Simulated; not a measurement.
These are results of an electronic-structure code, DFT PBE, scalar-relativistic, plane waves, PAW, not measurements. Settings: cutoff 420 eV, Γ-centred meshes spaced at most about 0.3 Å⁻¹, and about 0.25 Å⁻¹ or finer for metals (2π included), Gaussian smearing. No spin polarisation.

Energies over the elements count from the elements' standard structures at the same level, with no fitted energy shifts. The references include grey tin.

Temperature and zero-point effects are left out. Only the structures computed here compete, so a lower one can exist. The reference form of Se is held partly by dispersion forces, which this level lacks.

A search for Zr₃SnSe gave 5 distinct relaxed structures. Coordination counts Sn or Zr atoms around Se (for each partner element, those within 1.25 times its shortest distance or 1.15 times the sum of covalent radii, where it is the nearest in units of that sum or under 1.3). Cells relaxed within their symmetry can be saddle points.

Q: What is the best candidate for Zr₃SnSe?

A: The one with space group P4mm (No. 99), reached from: CeBPt3 type (P4mm). It has a = 4.219 Å, c = 7.197 Å, 25.6 Å³/atom, no gap on the mesh. Zr on a site of symmetry 4mm has 1 Se at 2.76 Å, 4 Sn at 3.00 Å and 4 Zr at 3.33 Å; Zr on a site of symmetry 2mm has 2 Se at 2.82 Å, 4 Zr at 2.98 Å, 2 Sn at 3.08 Å and 2 Zr at 3.33 Å; around Sn lie 8 Zr at 3.00–3.08 Å; Se has 5 Zr at 2.76–2.82 Å. Its energy over the elements is −0.53 eV/atom. Whether it is stable depends on the other phases of the system, which aren't compared here. An observed structure of this formula, if there is one, may be missing.

```cif
data_structure
_symmetry_space_group_name_H-M 'P4mm'
_symmetry_Int_Tables_number 99
_cell_length_a 4.2194
_cell_length_b 4.2194
_cell_length_c 7.1973
_cell_angle_alpha 90.000
_cell_angle_beta 90.000
_cell_angle_gamma 90.000
_cell_volume 128.13
loop_
_atom_site_label
_atom_site_type_symbol
_atom_site_symmetry_multiplicity
_atom_site_Wyckoff_symbol
_atom_site_fract_x
_atom_site_fract_y
_atom_site_fract_z
_atom_site_occupancy
Zr1 Zr 1 b 0.50000 0.50000 0.09261 1
Zr2 Zr 2 c 0.00000 0.50000 0.45036 1
Sn1 Sn 1 a 0.00000 0.00000 0.13916 1
Se1 Se 1 b 0.50000 0.50000 0.70941 1
```

Q: How much higher is the P4/mmm structure with 30.1 Å³/atom and coordination Se 6 (reached from: random cell)?

A: 0.76 eV/atom. It has no gap on its mesh.

Q: How much higher is the Cmmm structure with 30.1 Å³/atom and coordination Se 2 (reached from: KHgF3 type (Cmmm))?

A: 1.04 eV/atom. It has no gap on its mesh.
